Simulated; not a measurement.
Runs of the program on GaF. Symmetry: P4/mmm, No. 123, tetragonal system. The conventional cell has a = 2.888 Å, b = 2.888 Å, c = 3.916 Å, α = 90.00°, β = 90.00°, γ = 90.00°. Around Ga (site symmetry 4/mmm) lie 8 F at 2.83 Å and 4 Ga at 2.89 Å. F (site symmetry 4/mmm) has 8 Ga at 2.83 Å and 4 F at 2.89 Å as nearest neighbours. The cell was built by a generator and needn't be a form met in nature.

| task | level | cell | cutoff (eV) | points for each segment of the path | pressure (GPa) |
| --- | --- | --- | --- | --- | --- |
| band structure | r2SCANh | as given | 500 | 4 | (a) |
| band structure | r2SCAN0 | as given | 500 | 4 | -6.6 |
| band structure | r2SCAN50 | as given | 500 | 4 | -6.2 |
| band structure | HF | as given | 420 | 4 | 2.1 |
| relaxation of cell and atoms | HF | relaxed | 420 | - | 0.0 |

Alike in all rows: potentials or basis built-in PAW; no spin polarisation; k mesh 5 × 5 × 4; smearing fermi-dirac 0.05 eV; the mesh is coarse, so values aren't converged.

Fill in the values left out.

(a) -6.8.

Caveats: all runs use coarse meshes; the PAW data sets come from PBE, with cores solved anew for the run's functional, which leaves a small shift of forces and pressure; the thresholds are loose for stress (some runs); the plane-wave basis is chosen anew once the cell has moved, so the energies of steps on either side of that aren't comparable (some runs).

Wall time of the runs with 2 atoms in the input: r2SCAN0 band structure, 21 s; r2SCANh band structure, 22 s; HF band structure, 27 s; r2SCAN50 band structure, 27 s; HF cell relaxation, 2.1 min. They ran on one NVIDIA H100 GPU, with 2 threads of AMD EPYC 7R13 (Zen 3). Each time covers all that its run computed. The hosts were shared, and the program was a development build.
